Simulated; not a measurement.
Level of theory: DFT PBE, scalar-relativistic, plane waves, PAW. Settings: cutoff 420 eV, Γ-centred meshes spaced at most about 0.3 Å⁻¹, and about 0.25 Å⁻¹ or finer for metals (2π included), Gaussian smearing. No spin polarisation.

All energies are static (0 K, no zero-point motion).

Two forms of Zr₄H were relaxed alike.

1.

```
Zr H
1.0
     4.54873    0.00000    0.00000
     0.00000    4.54873    0.00000
     0.00000    0.00000    4.54873
Zr H
4 1
Direct
  0.00000 0.50000 0.50000
  0.50000 0.50000 0.00000
  0.50000 0.00000 0.50000
  0.00000 0.00000 0.00000
  0.50000 0.50000 0.50000
```

2.

```
Zr H
1.0
     6.65639    0.00000    0.00000
     0.00000    3.90557    3.67354
     0.00000   -3.90557    3.67354
Zr H
8 2
Direct
  0.50000 0.16937 0.60674
  0.00000 0.60847 0.16083
  0.23664 0.10824 0.10824
  0.74092 0.67181 0.67181
  0.50000 0.60674 0.16937
  0.00000 0.16083 0.60847
  0.25908 0.67181 0.67181
  0.76336 0.10824 0.10824
  0.00000 0.52637 0.52637
  0.50000 0.87365 0.87365
```

**Question.** Which would you expect to be lower, and how large is the difference?

**Answer.** They are level within the accuracy (under 1 meV/atom apart). Cell 1 has space group Pm-3m (No. 221), 18.8 Å³/atom and no gap on its mesh; cell 2 has space group Amm2 (No. 38), 19.1 Å³/atom and no gap. Counting Zr atoms around H (those within 1.25 times the shortest such distance or 1.15 times the sum of covalent radii, 1.27 where that leaves under three; a plus sign parts nearer from farther groups; a slash parts the counts of unlike sites), cell 1 has H 6 and cell 2 has H 4/4+2. Origin: cell 1, invented; cell 2, invented, then shaken at random and relaxed again. Checks on cell 1: no imaginary mode on a 2×2×2 q mesh.

The k mesh leaves some 4 meV/atom of noise in the energy of each metallic cell. With hydrogen, zero-point motion can shift such differences by 10 meV/atom or more. Cells relaxed within their symmetry can be saddle points.
